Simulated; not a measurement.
**72-atom supercell of rutile MgF2**

What do PBEsol, HSE06 and r²SCAN give for the perfect crystal in this cell, and at what cost?

Program: an electronic-structure code, PAW, plane waves. These are calculated values, not measurements.

## 1. The system as built

72 atoms (24 Mg, 48 F); a = 9.277 Å, b = 9.277 Å, c = 9.187 Å, α = 90.00°, β = 90.00°, γ = 90.00°.

The runs, in order: (2) PBEsol single point at the single k point (¼, ¼, ¼), on 7 threads; (3) HSE06 single point at the single k point (¼, ¼, ¼), on 7 threads; (4) r²SCAN single point at the single k point (¼, ¼, ¼), on 7 threads.

## 2. PBEsol single point

File in.yaml:

```yaml
crystal:
  lattice:
    - [9.277031, 0.000000, 0.000000]
    - [0.000000, 9.277031, 0.000000]
    - [0.000000, 0.000000, 9.187052]
  atoms:
    - { symbol: Mg, position: [0.000000, 0.000000, 0.000000] }
    - { symbol: Mg, position: [0.000000, 0.000000, 0.333333] }
    - { symbol: Mg, position: [0.000000, 0.000000, 0.666667] }
    - { symbol: Mg, position: [0.000000, 0.500000, 0.000000] }
    - { symbol: Mg, position: [0.000000, 0.500000, 0.333333] }
    - { symbol: Mg, position: [0.000000, 0.500000, 0.666667] }
    - { symbol: Mg, position: [0.500000, 0.000000, 0.000000] }
    - { symbol: Mg, position: [0.500000, 0.000000, 0.333333] }
    - { symbol: Mg, position: [0.500000, 0.000000, 0.666667] }
    - { symbol: Mg, position: [0.500000, 0.500000, 0.000000] }
    - { symbol: Mg, position: [0.500000, 0.500000, 0.333333] }
    - { symbol: Mg, position: [0.500000, 0.500000, 0.666667] }
    - { symbol: Mg, position: [0.250000, 0.250000, 0.166667] }
    - { symbol: Mg, position: [0.250000, 0.250000, 0.500000] }
    - { symbol: Mg, position: [0.250000, 0.250000, 0.833333] }
    - { symbol: Mg, position: [0.250000, 0.750000, 0.166667] }
    - { symbol: Mg, position: [0.250000, 0.750000, 0.500000] }
    - { symbol: Mg, position: [0.250000, 0.750000, 0.833333] }
    - { symbol: Mg, position: [0.750000, 0.250000, 0.166667] }
    - { symbol: Mg, position: [0.750000, 0.250000, 0.500000] }
    - { symbol: Mg, position: [0.750000, 0.250000, 0.833333] }
    - { symbol: Mg, position: [0.750000, 0.750000, 0.166667] }
    - { symbol: Mg, position: [0.750000, 0.750000, 0.500000] }
    - { symbol: Mg, position: [0.750000, 0.750000, 0.833333] }
    - { symbol: F, position: [0.151690, 0.151690, 0.000000] }
    - { symbol: F, position: [0.151690, 0.151690, 0.333333] }
    - { symbol: F, position: [0.151690, 0.151690, 0.666667] }
    - { symbol: F, position: [0.151690, 0.651690, 0.000000] }
    - { symbol: F, position: [0.151690, 0.651690, 0.333333] }
    - { symbol: F, position: [0.151690, 0.651690, 0.666667] }
    - { symbol: F, position: [0.651690, 0.151690, 0.000000] }
    - { symbol: F, position: [0.651690, 0.151690, 0.333333] }
    - { symbol: F, position: [0.651690, 0.151690, 0.666667] }
    - { symbol: F, position: [0.651690, 0.651690, 0.000000] }
    - { symbol: F, position: [0.651690, 0.651690, 0.333333] }
    - { symbol: F, position: [0.651690, 0.651690, 0.666667] }
    - { symbol: F, position: [0.348310, 0.348310, 0.000000] }
    - { symbol: F, position: [0.348310, 0.348310, 0.333333] }
    - { symbol: F, position: [0.348310, 0.348310, 0.666667] }
    - { symbol: F, position: [0.348310, 0.848310, 0.000000] }
    - { symbol: F, position: [0.348310, 0.848310, 0.333333] }
    - { symbol: F, position: [0.348310, 0.848310, 0.666667] }
    - { symbol: F, position: [0.848310, 0.348310, 0.000000] }
    - { symbol: F, position: [0.848310, 0.348310, 0.333333] }
    - { symbol: F, position: [0.848310, 0.348310, 0.666667] }
    - { symbol: F, position: [0.848310, 0.848310, 0.000000] }
    - { symbol: F, position: [0.848310, 0.848310, 0.333333] }
    - { symbol: F, position: [0.848310, 0.848310, 0.666667] }
    - { symbol: F, position: [0.098310, 0.401690, 0.166667] }
    - { symbol: F, position: [0.098310, 0.401690, 0.500000] }
    - { symbol: F, position: [0.098310, 0.401690, 0.833333] }
    - { symbol: F, position: [0.098310, 0.901690, 0.166667] }
    - { symbol: F, position: [0.098310, 0.901690, 0.500000] }
    - { symbol: F, position: [0.098310, 0.901690, 0.833333] }
    - { symbol: F, position: [0.598310, 0.401690, 0.166667] }
    - { symbol: F, position: [0.598310, 0.401690, 0.500000] }
    - { symbol: F, position: [0.598310, 0.401690, 0.833333] }
    - { symbol: F, position: [0.598310, 0.901690, 0.166667] }
    - { symbol: F, position: [0.598310, 0.901690, 0.500000] }
    - { symbol: F, position: [0.598310, 0.901690, 0.833333] }
    - { symbol: F, position: [0.401690, 0.098310, 0.166667] }
    - { symbol: F, position: [0.401690, 0.098310, 0.500000] }
    - { symbol: F, position: [0.401690, 0.098310, 0.833333] }
    - { symbol: F, position: [0.401690, 0.598310, 0.166667] }
    - { symbol: F, position: [0.401690, 0.598310, 0.500000] }
    - { symbol: F, position: [0.401690, 0.598310, 0.833333] }
    - { symbol: F, position: [0.901690, 0.098310, 0.166667] }
    - { symbol: F, position: [0.901690, 0.098310, 0.500000] }
    - { symbol: F, position: [0.901690, 0.098310, 0.833333] }
    - { symbol: F, position: [0.901690, 0.598310, 0.166667] }
    - { symbol: F, position: [0.901690, 0.598310, 0.500000] }
    - { symbol: F, position: [0.901690, 0.598310, 0.833333] }
  symmetry: { detect: false }
kpoints:
  mp_grid: { grid: [1, 1, 1], shift: [0.25, 0.25, 0.25] }
hamiltonian:
  xc: pbesol
scf:
  occupations: { method: fermi_dirac, width: 0.01 }
output:
  forces: true
  eigenvalues: true
  stress: true
  populations: true
  eigenstates: { kpoints: [[0.25, 0.25, 0.25]], e_range: [-6.0, 6.0], localisation: true }
```

Standard output:

```text
Pseudopotentials: kind: paw
Functional definition: PBEsol
  exchange = pbesol_x
  correlation = pbesol_c
Crystal: 72 atoms, lattice volume = 790.668 Å³
Basis set: ecut = 420 eV, 15451 PW (Γ), exchange–correlation on 128×128×128 points (8 copies of the dense FFT grid, shifted against one another)
Bands: 360, of which v1, the nominal top of the filled ones, is band 288 counted from 1 (287 counted from 0)
Symmetry: 1 space group operations
k-points: 1
Non-local potential: Mg, projectors of the file, l = 0: 3, l = 1: 2, l = 2: 1
Non-local potential: F, projectors of the file, l = 0: 2, l = 1: 2, l = 2: 1
PAW form: soft (Blöchl's): semilocal exchange-correlation on the pseudo side does not see the compensation charge
PAW frozen core: Mg, regenerated for the run's functional, and the local potential with it (the file was generated under x = pbe(κ = 0.804, μ = 0.2195149727645171), c = pbe(β = 0.06672455060314922))
PAW frozen core: F, regenerated for the run's functional, and the local potential with it (the file was generated under x = pbe(κ = 0.804, μ = 0.2195149727645171), c = pbe(β = 0.06672455060314922))
PAW one-centre angular grid: Mg, 110 points (default); XC on 64 Gauss nodes
PAW one-centre angular grid: F, 110 points (default); XC on 64 Gauss nodes
Initial density: superposition of atomic densities (neutral atoms: chi_scale 0, normalization atom), corrected by the library's trained network
Initial wavefunctions: pseudopotential atomic-orbital guess
Functional: x = pbesol(κ = 0.804, μ = 0.12345679012345678), c = pbesol(β = 0.046)
SCF iter   1: F=—  HF=-84431.021877 eV  |F-HF|=—  |Δ(HF+E_count)|=         —  Δρ=1.45e-2  dr2=9.93e-1  ethr=1.77e-3  ⟨swp⟩=6.0  Hψ=1524  notcnv=0  defer=12
preconditioner: auto → Resta (q_TF=auto, 2.588 Å⁻¹)  ε∞=2.8  [insulator: Δε(μ)=7.430 eV  Ē_g=19.297 eV  σ=0.010 eV  W_gap=1.00  n_scr=250 (ndim 8)  ℏωp=25.9 eV  f_vac=0.093  D(μ)=0.00/eV (n_scr^D=0)  ε∞_Penn≈2.8]
SCF iter   2: F=—  HF=-84430.706186 eV  |F-HF|=—  |Δ(HF+E_count)|=   3.16e-1  Δρ=1.97e-3  dr2=9.21e-3  ethr=1.72e-4  ⟨swp⟩=2.0  Hψ=583  notcnv=0  defer=68
SCF iter   3: F=—  HF=-84430.705679 eV  |F-HF|=—  |Δ(HF+E_count)|=   5.07e-4  Δρ=7.94e-4  dr2=2.98e-3  ethr=1.60e-6  ⟨swp⟩=2.0  Hψ=560  notcnv=0  defer=68
SCF iter   4: F=—  HF=-84430.706647 eV  |F-HF|=—  |Δ(HF+E_count)|=   9.68e-4  Δρ=2.66e-4  dr2=3.25e-4  ethr=5.17e-7  ⟨swp⟩=1.0  Hψ=292  notcnv=0  defer=68
SCF iter   5: F=—  HF=-84430.706500 eV  |F-HF|=—  |Δ(HF+E_count)|=   1.47e-4  Δρ=3.79e-5  dr2=8.76e-6  ethr=5.64e-8  ⟨swp⟩=2.0  Hψ=453  notcnv=0  defer=68
SCF iter   6: F=—  HF=-84430.707979 eV  |F-HF|=—  |Δ(HF+E_count)|=   1.48e-3  Δρ=8.54e-6  dr2=3.43e-7  ethr=1.52e-9  ⟨swp⟩=2.0  Hψ=484  notcnv=0  defer=68
SCF iter   7: F=-84430.707979 eV  HF=-84430.707979 eV  |F-HF|=1.98e-8  |Δ(HF+E_count)|=   2.09e-8  Δρ=2.94e-6  dr2=4.71e-8  ethr=1.74e-11  ⟨swp⟩=15.0  Hψ=2332  notcnv=0
SCF 1 converged in 7 iterations: F = -84430.707979 eV  dr2 = 4.71e-8
NSCF: frozen V_eff on 1 k-points
SCF converged after 7 iterations
Free energy (F): -84430.707979 eV
Harris-Foulkes:  -84430.707979 eV  (|F-HF|=1.98e-8)
Internal energy: -84430.707979 eV  (E = F + TS)
E sigma→0 (E₀):  -84430.707979 eV
Fermi energy:    5.946271 eV
--- Per-component energies (eV) ---
  E_band       = -9867.590941
  E_kinetic    = 11808.045112
  E_local      = -63830.026517  (includes V_loc(G=0)·N_el)
  E_nonlocal   = 5840.133019
  E_hartree    = 22962.186862
  E_xc         = -4495.914992
  E_vxc        = -5804.901208  (∫ρ·V_xc dr)
  E_paw        = -16053.764590  (= ΣΔE_a)
  E_vpaw       = -3805.296258  (= ΣTr[D̂ρ^β])
  E_aug_tail   = 0.098986  (compensation charges beyond the density's cutoff)
  E_ewald      = -40664.915799
  E_core_change = 3.449941  (= ΣΔE_core)
  E_smearing   = -0.000000  (= −TS)
  E_closure    = 0.000000  (closes the sum)
  Σ components = -84430.707979   (vs F -84430.707979, Δ=0.00e0)
--- Forces (eV/Å), atoms counted from 1 ---
  atom   1  Mg     0.00000190     0.00000212    -0.00000163
  atom   2  Mg     0.00000145     0.00000112     0.00005839
  atom   3  Mg     0.00000148     0.00000166    -0.00005682
  atom   4  Mg    -0.00000087     0.00000055     0.00000061
  atom   5  Mg    -0.00000079     0.00000157     0.00005901
  atom   6  Mg    -0.00000049     0.00000185    -0.00005971
  atom   7  Mg     0.00000014    -0.00000031    -0.00000115
  atom   8  Mg     0.00000163     0.00000095     0.00005849
  atom   9  Mg     0.00000196     0.00000040    -0.00005732
  atom  10  Mg     0.00000084     0.00000262    -0.00000073
  atom  11  Mg    -0.00000032     0.00000047     0.00005749
  atom  12  Mg    -0.00000065     0.00000051    -0.00005665
  atom  13  Mg    -0.00000113    -0.00000130    -0.00005761
  atom  14  Mg    -0.00000027     0.00000057    -0.00000023
  atom  15  Mg    -0.00000053    -0.00000210     0.00005800
  atom  16  Mg     0.00000045    -0.00000085    -0.00005737
  atom  17  Mg    -0.00000028     0.00000026    -0.00000092
  atom  18  Mg    -0.00000039    -0.00000125     0.00005808
  atom  19  Mg    -0.00000042    -0.00000062    -0.00005704
  atom  20  Mg    -0.00000193    -0.00000136    -0.00000113
  atom  21  Mg     0.00000143    -0.00000150     0.00005800
  atom  22  Mg    -0.00000009    -0.00000227    -0.00005832
  atom  23  Mg    -0.00000054    -0.00000221    -0.00000068
  atom  24  Mg    -0.00000176    -0.00000050     0.00005900
  atom  25  F      0.00084424     0.00084415    -0.00001239
  atom  26  F      0.00084119     0.00084148     0.00002056
  atom  27  F      0.00084059     0.00084066    -0.00004365
  atom  28  F      0.00084464     0.00084445    -0.00001180
  atom  29  F      0.00083960     0.00083977     0.00002043
  atom  30  F      0.00083975     0.00083995    -0.00004430
  atom  31  F      0.00084509     0.00084465    -0.00001240
  atom  32  F      0.00084090     0.00084086     0.00002093
  atom  33  F      0.00084046     0.00083984    -0.00004429
  atom  34  F      0.00084413     0.00084440    -0.00001182
  atom  35  F      0.00084016     0.00083936     0.00002074
  atom  36  F      0.00083950     0.00083953    -0.00004446
  atom  37  F     -0.00084527    -0.00084502     0.00001193
  atom  38  F     -0.00084096    -0.00084056     0.00004448
  atom  39  F     -0.00084088    -0.00084071    -0.00002072
  atom  40  F     -0.00084474    -0.00084521     0.00001128
  atom  41  F     -0.00084034    -0.00084062     0.00004439
  atom  42  F     -0.00083988    -0.00084020    -0.00002013
  atom  43  F     -0.00084457    -0.00084463     0.00001195
  atom  44  F     -0.00084101    -0.00084050     0.00004430
  atom  45  F     -0.00084060    -0.00084068    -0.00002069
  atom  46  F     -0.00084466    -0.00084461     0.00001132
  atom  47  F     -0.00084047    -0.00084130     0.00004425
  atom  48  F     -0.00083997    -0.00083995    -0.00002001
  atom  49  F     -0.00060796     0.00060738    -0.00003179
  atom  50  F     -0.00061264     0.00061295    -0.00000016
  atom  51  F     -0.00060711     0.00060643     0.00003196
  atom  52  F     -0.00060647     0.00060730    -0.00003249
  atom  53  F     -0.00061100     0.00061194     0.00000015
  atom  54  F     -0.00060816     0.00060919     0.00003228
  atom  55  F     -0.00060727     0.00060742    -0.00003114
  atom  56  F     -0.00061249     0.00061141    -0.00000045
  atom  57  F     -0.00060775     0.00060790     0.00003154
  atom  58  F     -0.00060712     0.00060693    -0.00003158
  atom  59  F     -0.00061282     0.00061288    -0.00000012
  atom  60  F     -0.00060787     0.00060767     0.00003169
  atom  61  F      0.00060641    -0.00060647    -0.00003144
  atom  62  F      0.00061260    -0.00061159    -0.00000005
  atom  63  F      0.00060715    -0.00060741     0.00003152
  atom  64  F      0.00060744    -0.00060734    -0.00003158
  atom  65  F      0.00061212    -0.00061261    -0.00000019
  atom  66  F      0.00060757    -0.00060765     0.00003187
  atom  67  F      0.00060705    -0.00060601    -0.00003241
  atom  68  F      0.00061115    -0.00061075     0.00000010
  atom  69  F      0.00060891    -0.00060755     0.00003221
  atom  70  F      0.00060736    -0.00060819    -0.00003209
  atom  71  F      0.00061285    -0.00061352    -0.00000035
  atom  72  F      0.00060683    -0.00060742     0.00003234
  max |Σ_I F_I| component: 3.53e-6 eV/Å
--- Stress (GPa, compression-positive) ---
        0.016234      -0.004526      -0.005682
       -0.004526       0.016234      -0.005682
       -0.005682      -0.005682       0.011540
  P = ⅓ Tr σ = 0.0147 GPa (0.147 kbar)
--- Band table (eV) ---
  k-point 0: bands = ["-68.1931", "-68.1929", "-68.1929", "-68.1928", "-68.1926", "-68.1926", "-68.1926", "-68.1924", "-68.1920", "-68.1919", "-68.1919", "-68.1918", "-68.1917", "-68.1916", "-68.1916", "-68.1915", "-68.1909", "-68.1908", "-68.1908", "-68.1908", "-68.1908", "-68.1907", "-68.1907", "-68.1907", "-35.1760", "-35.1760", "-35.1753", "-35.1752", "-35.1752", "-35.1751", "-35.1744", "-35.1743", "-35.1646", "-35.1641", "-35.1630", "-35.1627", "-35.1627", "-35.1625", "-35.1609", "-35.1609", "-35.1590", "-35.1589", "-35.1589", "-35.1586", "-35.1586", "-35.1585", "-35.1576", "-35.1576", "-35.1562", "-35.1562", "-35.1559", "-35.1557", "-35.1545", "-35.1545", "-35.1545", "-35.1545", "-35.1527", "-35.1525", "-35.1523", "-35.1522", "-35.1522", "-35.1522", "-35.1520", "-35.1520", "-35.1428", "-35.1428", "-35.1410", "-35.1408", "-35.1408", "-35.1407", "-35.1393", "-35.1392", "-35.1392", "-35.1392", "-35.1391", "-35.1390", "-35.1389", "-35.1389", "-35.1389", "-35.1388", "-35.1388", "-35.1388", "-35.1388", "-35.1388", "-35.1387", "-35.1386", "-35.1382", "-35.1382", "-35.1371", "-35.1359", "-35.1359", "-35.1359", "-35.1353", "-35.1347", "-35.1347", "-35.1342", "-18.2721", "-18.0927", "-18.0908", "-18.0908", "-17.9622", "-17.9469", "-17.9469", "-17.8488", "-17.8299", "-17.8200", "-17.8158", "-17.8158", "-17.7488", "-17.7488", "-17.7417", "-17.7313", "-17.7313", "-17.7108", "-17.6675", "-17.6495", "-17.6495", "-17.6173", "-17.5967", "-17.5671", "-17.5556", "-17.5262", "-17.5186", "-17.5044", "-17.5010", "-17.5010", "-17.5001", "-17.4964", "-17.4937", "-17.4921", "-17.4864", "-17.4864", "-17.4859", "-17.4859", "-17.4783", "-17.4783", "-17.4746", "-17.4653", "-17.4508", "-17.4508", "-17.4483", "-17.4328", "-17.4328", "-17.4229", "-1.6651", "-1.3988", "-1.3713", "-1.3103", "-1.2861", "-1.2861", "-1.1474", "-1.1016", "-1.1016", "-1.1005", "-1.1005", "-1.0554", "-1.0360", "-1.0143", "-0.9034", "-0.9034", "-0.8072", "-0.7306", "-0.7306", "-0.7303", "-0.7303", "-0.6317", "-0.6205", "-0.5716", "-0.5716", "-0.5015", "-0.4815", "-0.4770", "-0.4770", "-0.3496", "-0.2846", "-0.2772", "-0.2772", "-0.2198", "-0.1805", "-0.1786", "-0.1655", "-0.1070", "-0.0854", "-0.0854", "-0.0058", "0.0154", "0.0192", "0.0329", "0.0329", "0.0485", "0.0485", "0.1891", "0.1891", "0.3162", "0.3204", "0.3332", "0.3396", "0.3449", "0.3449", "0.3547", "0.3665", "0.4213", "0.4730", "0.4730", "0.4775", "0.4775", "0.5351", "0.6209", "0.6209", "0.6281", "0.6722", "0.6791", "0.6931", "0.7396", "0.7618", "0.7618", "0.7804", "0.7858", "0.7878", "0.8020", "0.8495", "0.8831", "0.8831", "0.8932", "0.9119", "0.9120", "0.9327", "0.9366", "0.9379", "0.9379", "0.9510", "0.9602", "0.9655", "1.0238", "1.0238", "1.0487", "1.0487", "1.0635", "1.0635", "1.1008", "1.1014", "1.1014", "1.1172", "1.1247", "1.1314", "1.1314", "1.1446", "1.2911", "1.2926", "1.3152", "1.3152", "1.3631", "1.4044", "1.4044", "1.4809", "1.4944", "1.5125", "1.5236", "1.5306", "1.5306", "1.5443", "1.5443", "1.5940", "1.5952", "1.5974", "1.5974", "1.6092", "1.6104", "1.6677", "1.6677", "1.6962", "1.7074", "1.7089", "1.7089", "1.7239", "1.7459", "1.7465", "1.7585", "1.8076", "1.8093", "1.8093", "1.8745", "1.8745", "1.8769", "1.9407", "1.9407", "1.9506", "2.1581", "9.7345", "10.9681", "10.9681", "11.0558", "11.9839", "12.0460", "12.0460", "12.7092", "12.7092", "12.8800", "12.9898", "13.5016", "13.5534", "13.6503", "13.6503", "13.6740", "13.6740", "14.2104", "14.2165", "14.2339", "14.2854", "14.3810", "14.8109", "14.9064", "14.9064", "14.9406", "14.9406", "14.9649", "15.1818", "15.2719", "15.2969", "15.3112", "15.5710", "15.6523", "15.6523", "15.8077", "15.8464", "15.8464", "15.8723", "15.8723", "16.0034", "16.2183", "16.3659", "16.5871", "16.5871", "16.6010", "16.6146", "16.6146", "16.8427", "16.8513", "16.9777", "16.9777", "16.9865", "17.0222", "17.2820", "17.2871", "17.2909", "17.2909", "17.4726", "17.5949", "17.5949", "17.6871", "17.6923", "17.6923", "17.7466", "17.7466", "17.7531", "17.7531", "17.8195", "17.8972", "17.9309", "17.9309"]
--- Löwdin populations: 72 sites ---
  site symbol       q [e]
     0     Mg      8.3513
     1     Mg      8.3513
     2     Mg      8.3513
     3     Mg      8.3513
     4     Mg      8.3513
     5     Mg      8.3513
     6     Mg      8.3513
     7     Mg      8.3513
     8     Mg      8.3513
     9     Mg      8.3513
    10     Mg      8.3513
    11     Mg      8.3513
    12     Mg      8.3513
    13     Mg      8.3513
    14     Mg      8.3513
    15     Mg      8.3513
    16     Mg      8.3513
    17     Mg      8.3513
    18     Mg      8.3513
    19     Mg      8.3513
    20     Mg      8.3513
    21     Mg      8.3513
    22     Mg      8.3513
    23     Mg      8.3513
    24      F      7.7720
    25      F      7.7720
    26      F      7.7720
    27      F      7.7720
    28      F      7.7720
    29      F      7.7720
    30      F      7.7720
    31      F      7.7720
    32      F      7.7720
    33      F      7.7720
    34      F      7.7720
    35      F      7.7720
    36      F      7.7720
    37      F      7.7720
    38      F      7.7720
    39      F      7.7720
    40      F      7.7720
    41      F      7.7720
    42      F      7.7720
    43      F      7.7720
    44      F      7.7720
    45      F      7.7720
    46      F      7.7720
    47      F      7.7720
    48      F      7.7720
    49      F      7.7720
    50      F      7.7720
    51      F      7.7720
    52      F      7.7720
    53      F      7.7720
    54      F      7.7720
    55      F      7.7720
    56      F      7.7720
    57      F      7.7720
    58      F      7.7720
    59      F      7.7720
    60      F      7.7720
    61      F      7.7720
    62      F      7.7720
    63      F      7.7720
    64      F      7.7720
    65      F      7.7720
    66      F      7.7720
    67      F      7.7720
    68      F      7.7720
    69      F      7.7720
    70      F      7.7720
    71      F      7.7720
  spilling = 0.004360 (of n_electrons = 576.000000)
```

It took 23 s on 7 threads, shared host; peak memory 2.3 GiB.

Spacing of the frontier levels at the single k point (¼, ¼, ¼): 7.58 eV (2.158 to 9.734 eV).

Frontier states and how far they spread:

```csv
level (eV),spin,filling,atoms sharing it,main element,its share,largest atom
-0.28,both,2.00,36.0,F,0.99,–
-0.28,both,2.00,36.0,F,0.99,–
-0.28,both,2.00,45.7,F,0.98,–
-0.22,both,2.00,35.5,F,0.99,–
-0.22,both,2.00,35.5,F,0.99,–
-0.21,both,2.00,48.7,F,0.99,–
0.00,both,2.00,48.5,F,0.99,–
7.58,both,0.00,70.9,F,0.72,–
```

(Part 1 of 3 ends here.)
